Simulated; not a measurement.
# Li6Br3N: the cost of one run

Program: an electronic-structure code. Level of theory: DFT PBE, plane waves, PAW, scalar-relativistic, no spin polarisation. These are calculated values, not measurements.

## (1) The system as given

The cell holds 10 atoms (Br3Li6N): a = 6.407 Å, b = 6.339 Å, c = 6.344 Å, α = 60.53°, β = 60.74°, γ = 59.72°.

As a file:

```
CELL_PARAMETERS angstrom
-0.03940 4.49682 4.56415
4.44349 0.00440 4.52035
4.48090 4.49043 -0.03301
ATOMIC_POSITIONS crystal
Br 0.97665 0.01071 0.00873
Br 0.75179 0.75017 0.77178
Br 0.24277 0.26668 0.23236
N 0.49305 0.50918 0.49661
Li 0.29864 0.68419 0.33939
Li 0.32704 0.66269 0.71361
Li 0.69072 0.26862 0.71629
Li 0.69151 0.30303 0.34299
Li 0.31898 0.29838 0.69181
Li 0.68662 0.66600 0.33198
```

## (2) The run

File input.yaml:

```yaml
crystal:
  lattice:
    - [-0.039398, 4.496824, 4.564146]
    - [4.443493, 0.004399, 4.520348]
    - [4.480898, 4.490433, -0.033007]
  atoms:
    - { symbol: Br, position: [0.976648, 0.010709, 0.008734] }
    - { symbol: Br, position: [0.751792, 0.750169, 0.771779] }
    - { symbol: Br, position: [0.242774, 0.266684, 0.232364] }
    - { symbol: "N", position: [0.493047, 0.509177, 0.496605] }
    - { symbol: Li, position: [0.298642, 0.68419, 0.339389] }
    - { symbol: Li, position: [0.327035, 0.662688, 0.713611] }
    - { symbol: Li, position: [0.690719, 0.26862, 0.716288] }
    - { symbol: Li, position: [0.691514, 0.303026, 0.342987] }
    - { symbol: Li, position: [0.318977, 0.298384, 0.691814] }
    - { symbol: Li, position: [0.686618, 0.665997, 0.331983] }
kpoints:
  mp_grid: { grid: [3, 3, 3] }
magnetization:
  spin_polarized: false
scf:
  occupations: { method: fermi_dirac, width: 0.1 }
  convergence: { dr2_threshold: 1.0e-11 }
hamiltonian:
  pseudopotentials: { kind: paw }
  xc: pbe
basis:
  ecutwfc: 420
md:
  timestep: 3.0
  n_steps: 20
  ensemble: nvt_nose_hoover
  temperature: 600.0
  initial_velocities: maxwell_boltzmann
  seed: 813864
```

On the command line:

```console
dft run input.yaml --threads 2 --pin off --max-ram 2560MiB --backend cpu --events-out ev --progress --plain --runs-dir out
```

What time and memory should one allow on 2 threads of an Arm CPU, shared host?

About 2.4 min, with a peak of 0.48 GiB.
